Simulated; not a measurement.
# CdHg3Te4: a closer look at a trial structure

This session takes a relaxed cell of CdHg3Te4 and sets out to repeat the electronic structure at other levels of theory.

Method: DFT PBE, scalar-relativistic, plane waves, PAW, unless a step names another level.

### Step 1. The starting structure

The structure is tetragonal, space group P-4m2 (No. 115). The conventional cell has a = 4.700 Å, b = 4.700 Å, c = 13.268 Å, α = 90.00°, β = 90.00°, γ = 90.00°. Cd (site symmetry -4m2) is surrounded by 4 Te at 2.87 Å. Hg (site symmetry 2mm) has 4 Te at 2.88 Å as nearest neighbours. Hg (site symmetry -4m2) is surrounded by 4 Te at 2.88 Å. Te (site symmetry 2mm) has 2 Cd at 2.87 Å and 2 Hg at 2.88 Å as nearest neighbours. Te (site symmetry 2mm) is surrounded by 4 Hg at 2.88 Å.

As a file:

```
CELL_PARAMETERS angstrom
4.69973 0.00000 0.00000
0.00000 4.69973 0.00000
0.00000 0.00000 13.26787
ATOMIC_POSITIONS crystal
Cd 0.50000 0.50000 0.50000
Hg 0.00000 0.00000 0.74949
Hg 0.00000 0.00000 0.25051
Hg 0.50000 0.50000 0.00000
Te 0.50000 0.00000 0.37617
Te 0.00000 0.50000 0.12531
Te 0.50000 0.00000 0.87469
Te 0.00000 0.50000 0.62383
```

It is the end of an earlier relaxation with the same method, from a generated guess; it needn't be the stable form of this composition. At a tolerance of 0.05 Å it has space group P-4m2 (No. 115); it has 36.63 Å³/atom, an uncorrected energy of -0.24 eV/atom over the elements and, on its mesh, gap none (metal).

### Step 2. The same geometry with r2SCAN

File input.yaml:

```yaml
crystal:
  lattice:
    - [4.6997293139, 0.0, 0.0]
    - [0.0, 4.6997293139, 0.0]
    - [0.0, 0.0, 13.2678672476]
  atoms:
    - { symbol: Cd, position: [0.5, 0.5, 0.5] }
    - { symbol: Hg, position: [0.0, 0.0, 0.7494873613] }
    - { symbol: Hg, position: [0.0, 0.0, 0.2505126387] }
    - { symbol: Hg, position: [0.5, 0.5, 0.0] }
    - { symbol: Te, position: [0.5, 0.0, 0.3761724437] }
    - { symbol: Te, position: [0.0, 0.5, 0.1253068298] }
    - { symbol: Te, position: [0.5, 0.0, 0.8746931702] }
    - { symbol: Te, position: [0.0, 0.5, 0.6238275563] }
basis:
  ecutwfc: 500
kpoints:
  mp_grid: { grid: [8, 8, 4] }
  band_path:
    path:
      - [[0.0, 0.0, 0.0], [0.0, 0.5, 0.0], [0.5, 0.5, 0.0], [0.0, 0.0, 0.0], [0.0, 0.0, 0.5], [0.0, 0.5, 0.5], [0.5, 0.5, 0.5], [0.0, 0.0, 0.5]]
      - [[0.0, 0.5, 0.0], [0.0, 0.5, 0.5]]
      - [[0.5, 0.5, 0.0], [0.5, 0.5, 0.5]]
    npoints: 14
hamiltonian:
  xc: r2scan
scf:
  occupations: { method: gaussian, width: 0.1 }
  n_extra_bands: 20
output:
  forces: true
  stress: true
  eigenvalues: true
  populations: true
  dos: { projected: true, de: 0.02, nscf_kmesh: { grid: [10, 10, 5] } }
  bader: true
```

The run is started by

```sh
$ dft run input.yaml --threads 1 --pin off --max-ram 2560MiB --backend cpu --events-out ev --progress --plain --runs-dir out
```

The log of the run:

```text
Warning: RAYON_NUM_THREADS=1 ignored (pool sized by the plan → 1); use --threads N
scf.n_extra_bands = 20 over 72 filled bands (N_el = 144.0): the run solves 92 bands
Engine: dft, x86_64-unknown-linux-gnu
Pseudopotentials: kind: paw
Pseudopotential: Cd, paw, valence charge 20, recommended cutoff 500 eV (meta_gga), Cd.paw
Pseudopotential: Hg, paw, valence charge 20, recommended cutoff 500 eV (meta_gga), Hg.paw
Pseudopotential: Te, paw, valence charge 16, recommended cutoff 500 eV (meta_gga), Te.paw
Functional definition: r2SCAN
  parameter k0 = 0.174
  parameter k1 = 0.065
  parameter a1 = 4.9479
  exchange = r2scan_x(k0 = k0, k1 = k1, a1 = a1)
  correlation = r2scan_c
Crystal: 8 atoms, lattice volume = 293.053 Å³
Basis set: ecut = 500 eV, 7457 PW (Γ), exchange–correlation on 144×144×400 points (64 copies of the dense FFT grid, shifted against one another)
Bands: 92, of which v1, the nominal top of the filled ones, is band 72 counted from 1 (71 counted from 0)
Symmetry: 8 space group operations
Space group: P-4m2 (ITA 115), of the structure as read, at distance tolerance 6.6e-5 Å
k-points: 45 of 256 (time reversal used)
Non-local potential: Cd, projectors of the file, l = 0: 3, l = 1: 2, l = 2: 2, l = 3: 1
Non-local potential: Hg, projectors of the file, l = 0: 3, l = 1: 2, l = 2: 2, l = 3: 1
Non-local potential: Te, projectors of the file, l = 0: 2, l = 1: 2, l = 2: 2, l = 3: 2
PAW form: soft (Blöchl's): semilocal exchange-correlation on the pseudo side does not see the compensation charge
PAW frozen core: Cd, regenerated for the run's functional (the file was generated under x = pbe(κ = 0.804, μ = 0.2195149727645171), c = pbe(β = 0.06672455060314922))
PAW frozen core: Hg, regenerated for the run's functional (the file was generated under x = pbe(κ = 0.804, μ = 0.2195149727645171), c = pbe(β = 0.06672455060314922))
PAW frozen core: Te, regenerated for the run's functional (the file was generated under x = pbe(κ = 0.804, μ = 0.2195149727645171), c = pbe(β = 0.06672455060314922))
PAW one-centre angular grid: Cd, 590 points (default); XC on 160 Gauss nodes
PAW one-centre angular grid: Hg, 590 points (default); XC on 160 Gauss nodes
PAW one-centre angular grid: Te, 590 points (default); XC on 160 Gauss nodes
Initial density: superposition of atomic densities (neutral atoms: chi_scale 0, normalization atom), corrected by the library's trained network
Initial wavefunctions: pseudopotential atomic-orbital guess
Functional: x = r2scan, c = r2scan; τ floored in thin density (d = 2e-4 eV/Å³)
SCF iter   1: F=—  HF=-77733.207415 eV  |F-HF|=—  |Δ(HF+E_count)|=         —  Δρ=5.53e-3  dr2=7.14e-2  dr2_τ=5.72e-2  ethr=1.77e-3  ⟨swp⟩=6.7  Hψ=16385  notcnv=0  defer=215
preconditioner: auto → Resta (q_TF=auto, 2.424 Å⁻¹)  ε∞=3.4  [insulator: Δε(μ)=0.622 eV  Ē_g=11.777 eV  σ=0.100 eV  W_gap=0.79  n_scr=74 (ndim 8)  ℏωp=18.4 eV  f_vac=0.207  D(μ)=0.18/eV (n_scr^D=0)  ε∞_Penn≈3.4]
SCF iter   2: F=—  HF=-77733.210875 eV  |F-HF|=—  |Δ(HF+E_count)|=   3.46e-3  Δρ=2.53e-3  dr2=8.13e-3  dr2_τ=2.80e-3  ethr=4.96e-5  ⟨swp⟩=2.0  Hψ=6262  notcnv=0  defer=342
SCF iter   3: F=—  HF=-77733.212910 eV  |F-HF|=—  |Δ(HF+E_count)|=   2.03e-3  Δρ=9.53e-4  dr2=1.31e-3  dr2_τ=7.74e-5  ethr=5.65e-6  ⟨swp⟩=2.5  Hψ=5785  notcnv=0  defer=342
SCF iter   4: F=—  HF=-77733.213621 eV  |F-HF|=—  |Δ(HF+E_count)|=   7.11e-4  Δρ=1.68e-4  dr2=1.71e-4  dr2_τ=9.06e-6  ethr=9.11e-7  ⟨swp⟩=2.0  Hψ=5120  notcnv=0  defer=342
SCF iter   5: F=—  HF=-77733.213663 eV  |F-HF|=—  |Δ(HF+E_count)|=   4.23e-5  Δρ=6.52e-5  dr2=4.33e-5  dr2_τ=7.60e-7  ethr=1.19e-7  ⟨swp⟩=2.0  Hψ=6020  notcnv=0  defer=342
SCF iter   6: F=—  HF=-77733.213599 eV  |F-HF|=—  |Δ(HF+E_count)|=   6.45e-5  Δρ=2.97e-5  dr2=6.24e-6  dr2_τ=1.46e-7  ethr=3.00e-8  ⟨swp⟩=2.0  Hψ=4525  notcnv=0  defer=342
SCF iter   7: F=—  HF=-77733.213599 eV  |F-HF|=—  |Δ(HF+E_count)|=   8.25e-7  Δρ=8.01e-6  dr2=3.10e-7  dr2_τ=1.07e-8  ethr=4.33e-9  ⟨swp⟩=2.1  Hψ=5131  notcnv=0  defer=342
SCF iter   8: F=-77733.213600 eV  HF=-77733.213600 eV  |F-HF|=1.62e-8  |Δ(HF+E_count)|=   2.50e-7  Δρ=2.29e-6  dr2=1.94e-8  dr2_τ=4.57e-10  ethr=6.94e-11  ⟨swp⟩=12.9  Hψ=21625  notcnv=0
SCF 1 converged in 8 iterations: F = -77733.213600 eV  dr2 = 1.94e-8
NSCF: frozen V_eff on 129 k-points
NSCF: frozen V_eff on 63 k-points
SCF converged after 8 iterations
Free energy (F): -77733.213600 eV
Harris-Foulkes:  -77733.213600 eV  (|F-HF|=1.62e-8)
Internal energy: -77733.212673 eV  (E = F + TS)
E sigma→0 (E₀):  -77733.213136 eV
Entropy (-TS):   -0.000926 eV (-0.116 meV/atom)
Fermi energy:    7.034393 eV
--- Per-component energies (eV) ---
  E_band       = -3380.637751
  E_kinetic    = 3030.538009
  E_local      = -20530.283907  (includes V_loc(G=0)·N_el)
  E_nonlocal   = -983.149648
  E_hartree    = 10031.162143
  E_xc         = -1248.865165
  E_vxc        = -1556.412807  (∫ρ·V_xc dr)
  E_paw        = -52767.205666  (= ΣΔE_a)
  E_vpaw       = -3508.919536  (= ΣTr[D̂ρ^β])
  E_aug_tail   = 0.001069  (compensation charges beyond the density's cutoff)
  E_vtau       = 105.261968  (kinetic-family band-sum trace: ∫τ·v_τ [+ j·A + Jᵃ·Aᵃ] dr)
  E_ewald      = -15265.537376
  E_core_change = 0.127868  (= ΣΔE_core)
  E_smearing   = -0.000926  (= −TS)
  E_closure    = -0.000000  (closes the sum)
  Σ components = -77733.213600   (vs F -77733.213600, Δ=0.00e0)
--- Forces (eV/Å), atoms counted from 1 ---
  atom   1  Cd     0.00000000     0.00000000     0.00000000
  atom   2  Hg     0.00000000     0.00000000     0.00665790
  atom   3  Hg     0.00000000     0.00000000    -0.00665790
  atom   4  Hg     0.00000000     0.00000000     0.00000000
  atom   5  Te    -0.00000000     0.00000000    -0.02535689
  atom   6  Te     0.00000000     0.00000000     0.00029216
  atom   7  Te    -0.00000000     0.00000000    -0.00029216
  atom   8  Te    -0.00000000     0.00000000     0.02535689
  max |Σ_I F_I| component: 3.47e-18 eV/Å
--- Stress (GPa, compression-positive) ---
       -1.222255       0.000000      -0.000000
        0.000000      -1.222255       0.000000
       -0.000000       0.000000      -1.215157
  P = ⅓ Tr σ = -1.2199 GPa (-12.199 kbar)
--- Band table (eV; the first three rows and the last of 45) ---
  k-point 0: bands = ["-109.8442", "-109.8394", "-109.8394", "-98.1286", "-58.2804", "-58.2799", "-58.2799", "-57.6892", "-57.6892", "-57.6891", "-57.6863", "-57.6863", "-57.6860", "-57.6860", "-57.6830", "-57.6830", "-30.2416", "-30.2413", "-30.2410", "-30.2410", "-30.2408", "-30.2408", "-30.2335", "-30.2335", "-30.2335", "-30.2333", "-30.1117", "-30.1117", "-30.1111", "-30.1111", "-30.0904", "-30.0902", "-30.0853", "-30.0853", "-30.0785", "-30.0784", "-4.6860", "-4.3988", "-4.3321", "-4.0544", "-1.6512", "-1.6512", "-1.5242", "-1.4799", "-1.4732", "-0.0808", "-0.0791", "-0.0791", "0.0164", "0.0164", "0.0167", "0.1285", "0.1285", "0.1885", "0.2782", "0.3383", "0.3536", "0.3749", "0.3911", "0.5944", "2.1072", "3.6900", "4.1428", "5.0373", "5.0373", "5.8010", "5.8010", "5.9341", "5.9341", "6.7717", "6.9713", "6.9787", "6.9787", "9.1046", "9.1549", "9.6582", "9.9407", "10.4808", "10.5105", "11.7969", "11.7973", "11.7973", "13.5819", "13.5819", "13.6154", "13.6154", "13.9882", "14.1080", "14.2099", "15.5169", "16.1700", "16.1700"]
  k-point 1: bands = ["-109.8442", "-109.8394", "-109.8394", "-98.1286", "-58.2804", "-58.2799", "-58.2799", "-57.6892", "-57.6892", "-57.6891", "-57.6863", "-57.6863", "-57.6860", "-57.6860", "-57.6830", "-57.6830", "-30.2416", "-30.2413", "-30.2410", "-30.2410", "-30.2408", "-30.2408", "-30.2335", "-30.2335", "-30.2335", "-30.2333", "-30.1117", "-30.1117", "-30.1111", "-30.1111", "-30.0904", "-30.0902", "-30.0853", "-30.0853", "-30.0785", "-30.0784", "-4.6684", "-4.4802", "-4.2443", "-4.0782", "-1.6512", "-1.6512", "-1.5242", "-1.4798", "-1.4732", "-0.0871", "-0.0810", "-0.0810", "0.0206", "0.0206", "0.0305", "0.1262", "0.1262", "0.1987", "0.2822", "0.3403", "0.3536", "0.3749", "0.3911", "0.5414", "2.2560", "3.2659", "4.6166", "5.0928", "5.0928", "5.5312", "5.5312", "6.1291", "6.2386", "6.2386", "6.8795", "6.8795", "7.6156", "8.8765", "9.1841", "9.6091", "9.9997", "10.3416", "10.7402", "11.5651", "11.9421", "11.9421", "12.9127", "12.9127", "14.2469", "14.3518", "14.3518", "14.3735", "14.4798", "15.2757", "15.8322", "15.8322"]
  k-point 2: bands = ["-109.8442", "-109.8394", "-109.8394", "-98.1286", "-58.2804", "-58.2799", "-58.2799", "-57.6892", "-57.6892", "-57.6891", "-57.6863", "-57.6863", "-57.6860", "-57.6860", "-57.6830", "-57.6830", "-30.2416", "-30.2413", "-30.2410", "-30.2410", "-30.2408", "-30.2408", "-30.2335", "-30.2335", "-30.2335", "-30.2333", "-30.1117", "-30.1117", "-30.1111", "-30.1111", "-30.0904", "-30.0902", "-30.0853", "-30.0853", "-30.0785", "-30.0784", "-4.6407", "-4.5389", "-4.1475", "-4.1437", "-1.6512", "-1.6512", "-1.5242", "-1.4798", "-1.4732", "-0.0923", "-0.0827", "-0.0827", "0.0249", "0.0249", "0.0427", "0.1236", "0.1236", "0.2112", "0.2897", "0.3454", "0.3536", "0.3750", "0.3911", "0.4822", "2.5083", "2.8872", "5.1139", "5.2155", "5.2155", "5.3159", "5.3159", "5.5959", "6.5207", "6.5207", "6.6813", "6.6813", "8.1770", "8.4696", "9.1882", "9.5688", "10.1043", "10.2194", "11.1013", "11.1520", "12.3348", "12.3348", "12.3434", "12.3434", "14.6530", "14.7732", "14.9980", "15.1027", "15.1075", "15.1075", "15.1494", "15.1494"]
  k-point 44: bands = ["-109.8442", "-109.8394", "-109.8394", "-98.1286", "-58.2804", "-58.2800", "-58.2800", "-57.6892", "-57.6892", "-57.6891", "-57.6863", "-57.6863", "-57.6860", "-57.6860", "-57.6830", "-57.6830", "-30.2415", "-30.2414", "-30.2410", "-30.2409", "-30.2408", "-30.2408", "-30.2335", "-30.2335", "-30.2332", "-30.2332", "-30.1122", "-30.1117", "-30.1106", "-30.1106", "-30.0905", "-30.0905", "-30.0858", "-30.0852", "-30.0780", "-30.0780", "-4.0668", "-4.0668", "-4.0454", "-4.0454", "-1.5822", "-1.5409", "-1.4836", "-1.3421", "-1.3421", "0.0885", "0.1128", "0.1382", "0.1382", "0.1438", "0.1777", "0.2221", "0.2646", "0.3209", "0.3722", "0.3794", "0.5227", "0.5227", "0.8049", "0.8049", "1.9012", "1.9447", "1.9607", "2.7372", "4.8344", "4.8420", "4.8833", "4.8833", "4.9042", "4.9042", "4.9287", "4.9403", "9.5233", "9.6490", "9.6629", "10.4214", "10.5318", "10.5318", "10.6840", "10.6840", "14.3887", "14.4936", "14.4971", "14.5690", "14.5690", "14.6265", "14.6265", "14.6475", "16.4149", "16.5578", "16.5733", "16.5810"]
--- Löwdin populations: 8 sites ---
  site symbol       q [e]
     0     Cd     18.8401
     1     Hg     19.0332
     2     Hg     19.0332
     3     Hg     19.0344
     4     Te     16.8552
     5     Te     16.7474
     6     Te     16.7474
     7     Te     16.8552
  spilling = 0.005931 (of n_electrons = 144.000000)
--- Bader charges: 8 sites ---
  site symbol  charge [e]  shift [e]
     0     Cd      0.6134     0.0007
     1     Hg      0.2019     0.0000
     2     Hg      0.2020     0.0000
     3     Hg      0.1961     0.0000
     4     Te     -0.4107     0.0004
     5     Te     -0.1960     0.0000
     6     Te     -0.1960     0.0000
     7     Te     -0.4107     0.0004
  estimated error of the sums over rays = 2.7e-4 e
```

Wall time 6.7 min (1 thread of Intel Xeon 6975P-C (Granite Rapids), shared host); peak memory 2.1 GiB.

By site:

| atom | Löwdin electrons | Bader charge (e) | Bader volume (Å³) |
| --- | --- | --- | --- |
| Cd1 | 18.84 | +0.61 | 25.7 |
| Hg2 | 19.03 | +0.20 | 31.2 |
| Hg3 | 19.03 | +0.20 | 31.2 |
| Hg4 | 19.03 | +0.20 | 31.3 |
| Te5 | 16.86 | -0.41 | 44.5 |
| Te6 | 16.75 | -0.20 | 42.0 |
| Te7 | 16.75 | -0.20 | 42.0 |
| Te8 | 16.86 | -0.41 | 44.5 |

The Löwdin counts miss 0.85 of the 144 electrons, which the atomic orbitals do not span, so they are no charges.

bands.tsv at the labelled points (eV, zero at the Fermi level; the bands nearest the Fermi level):

```tsv
point	band 69	band 70	band 71	band 72	band 73	band 74	band 75	band 76
Γ	-1.10	-0.26	-0.06	-0.06	-0.06	2.07	2.12	2.62
X	-0.86	-0.85	-0.83	-0.82	0.96	1.30	2.29	2.77
M	-2.00	-1.98	-1.98	-1.95	2.03	2.38	2.91	2.91
Γ	-1.10	-0.26	-0.06	-0.06	-0.06	2.07	2.12	2.62
Z	-0.51	-0.51	-0.35	-0.35	1.14	1.44	2.15	2.53
R	-1.07	-0.85	-0.83	-0.83	1.66	1.69	1.71	2.46
A	-2.13	-2.13	-2.11	-2.09	2.49	2.62	2.63	3.39
Z	-0.51	-0.51	-0.35	-0.35	1.14	1.44	2.15	2.53
X	-0.86	-0.85	-0.83	-0.82	0.96	1.30	2.29	2.77
R	-1.07	-0.85	-0.83	-0.83	1.66	1.69	1.71	2.46
M	-2.00	-1.98	-1.98	-1.95	2.03	2.38	2.91	2.91
A	-2.13	-2.13	-2.11	-2.09	2.49	2.62	2.63	3.39
```

States per cell in windows of 1 eV, from dos.tsv and pdos.tsv (zero at the Fermi level):

```csv
from,to,total,Hg 6s,Hg 5d,Te 5p
-8,-7,6.58,0.03,6.07,0.46
-7,-6,23.42,0.22,22.08,0.70
-6,-5,0.81,0.37,0.04,0.37
-5,-4,4.70,1.57,0.29,2.23
-4,-3,1.74,0.29,0.12,0.87
-3,-2,4.67,0.15,0.19,3.95
-2,-1,8.67,0.09,0.39,7.67
-1,0,3.40,0.02,0.20,3.01
0,1,0.10,0.03,0.00,0.05
1,2,2.17,0.85,0.02,0.93
2,3,4.56,1.45,0.02,1.96
3,4,2.88,0.11,0.01,0.47
4,5,5.26,0.08,0.01,0.24
5,6,7.30,0.04,0.01,0.24
```

Below -8 eV lie 90 or so more states.

(Continued in part 2 of 2.)
